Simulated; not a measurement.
# La₂SnO₅: competing structures

All numbers below come from DFT PBE, scalar-relativistic, plane waves, PAW. Settings: cutoff 420 eV, Γ-centred meshes spaced at most about 0.3 Å⁻¹ (2π included), Gaussian smearing. No spin polarisation.

Energies over the elements count from the elements' standard structures at the same level (O₂ as a molecule), with no fitted energy shifts. The references include grey tin.

Temperature and zero-point effects are left out. Larger cells and other orderings weren't all tried, so the list isn't exhaustive. Kohn–Sham gaps at this level usually fall short of measured ones.

Invented guesses were relaxed alike, and ends that match in structure were merged. ΔE counts from the first row. Coordination counts O atoms around La and Sn (those within 1.25 times the shortest such distance or 1.15 times the sum of covalent radii, 1.27 where that leaves under three; a plus sign parts nearer from farther groups). The ends were matched against large subsets of the Crystallography Open Database and the Materials Project, so a missing match doesn't prove that a structure is unreported.

```
#                         reached from  type and space group  atoms  Å³/atom  coordination  ΔE (meV/atom)  gap on mesh (eV)  in databases
1  a cell proposed by chemical analogy         Pbam (No. 55)     16     13.9  La 8+1, Sn 6              0              2.11      no match
2  a cell proposed by chemical analogy         Cmcm (No. 63)     16     17.9    La 6, Sn 6             20              2.85      no match
3  a cell proposed by chemical analogy        I4mm (No. 107)      8     16.2  La 4+4, Sn 5             30              0.82      no match
4  a cell proposed by chemical analogy       Cmc2_1 (No. 36)     16     17.0    La 6, Sn 4             42              1.73      no match
```

The lowest: Space group Pbam (No. 55), orthorhombic, a = 6.659 Å, b = 9.780 Å, c = 3.416 Å. La is surrounded by 2 O at 2.40 Å, 6 O at 2.59–2.73 Å, 1 O at 3.00 Å, 3 La at 3.37–3.42 Å, 4 Sn at 3.69–3.79 Å and 2 La at 3.70 Å; Sn is surrounded by 6 O at 2.10–2.17 Å, 2 O at 3.33 Å, 2 Sn at 3.42 Å and 8 La at 3.69–3.79 Å; around O on a site of symmetry m lie 2 Sn at 2.17 Å, 2 La at 2.62–2.73 Å, 1 O at 2.69 Å, 4 O at 2.88–2.94 Å, 1 La at 3.00 Å and 4 O at 3.11 Å; around O on a second site of symmetry m lie 1 Sn at 2.10 Å and 4 La at 2.59–2.62 Å; around O on a site of symmetry 2/m lie 4 La at 2.40 Å. Its energy over the elements is −2.718 eV/atom. It lies below the elements, which doesn't yet make it stable against other compounds or structures. An observed structure of this formula, if there is one, may be missing.

Space group Pbam (No. 55). a = 6.659 Å, b = 9.780 Å, c = 3.416 Å, α = 90.00°, β = 90.00°, γ = 90.00°
```json
{"atom": "La", "site": "4h", "symmetry": "..m", "x": "0.5565", "y": "0.8321", "z": "0.5000"}
{"atom": "Sn", "site": "2a", "symmetry": "..2/m", "x": "0.0000", "y": "0.0000", "z": "0.0000"}
{"atom": "O", "site": "4h", "symmetry": "..m", "x": "0.8308", "y": "0.0752", "z": "0.5000"}
{"atom": "O", "site": "4g", "symmetry": "..m", "x": "0.1475", "y": "0.1901", "z": "0.0000"}
{"atom": "O", "site": "2c", "symmetry": "..2/m", "x": "0.5000", "y": "0.0000", "z": "0.0000"}
```

The second: Space group Cmcm (No. 63), orthorhombic, a = 4.265 Å, b = 12.038 Å, c = 11.181 Å. La has 4 O at 2.32–2.40 Å, 2 O at 2.59–2.63 Å, 3 Sn at 3.63–3.72 Å and 3 La at 3.72–3.79 Å; Sn is surrounded by 6 O at 2.05–2.21 Å and 6 La at 3.63–3.72 Å; O on a site of symmetry m has 1 Sn at 2.05 Å, 2 La at 2.32–2.40 Å and 3 O at 2.81–2.93 Å; O on a second site of symmetry m is surrounded by 1 Sn at 2.17 Å, 2 La at 2.35 Å, 1 La at 2.59 Å and 3 O at 2.81–2.82 Å; 1 more site not described. Counting O atoms around La and Sn, the first has La 8+1, Sn 6 and the second has La 6, Sn 6. Cells relaxed within their symmetry can be saddle points.

```cif
data_structure
_symmetry_space_group_name_H-M 'Cmcm'
_symmetry_Int_Tables_number 63
_cell_length_a 4.2647
_cell_length_b 12.0376
_cell_length_c 11.1805
_cell_angle_alpha 90.000
_cell_angle_beta 90.000
_cell_angle_gamma 90.000
_cell_volume 573.97
loop_
_atom_site_label
_atom_site_type_symbol
_atom_site_symmetry_multiplicity
_atom_site_Wyckoff_symbol
_atom_site_fract_x
_atom_site_fract_y
_atom_site_fract_z
_atom_site_occupancy
La1 La 8 f 0.50000 0.36124 0.07276 1
Sn1 Sn 4 c 0.00000 0.16850 0.25000 1
O1 O 8 f 0.00000 0.04922 0.11906 1
O2 O 8 f 0.00000 0.28214 0.40023 1
O3 O 4 c 0.00000 0.28187 0.75000 1
```

Some candidate types were left out of the draw beforehand, so a known form may be missing.
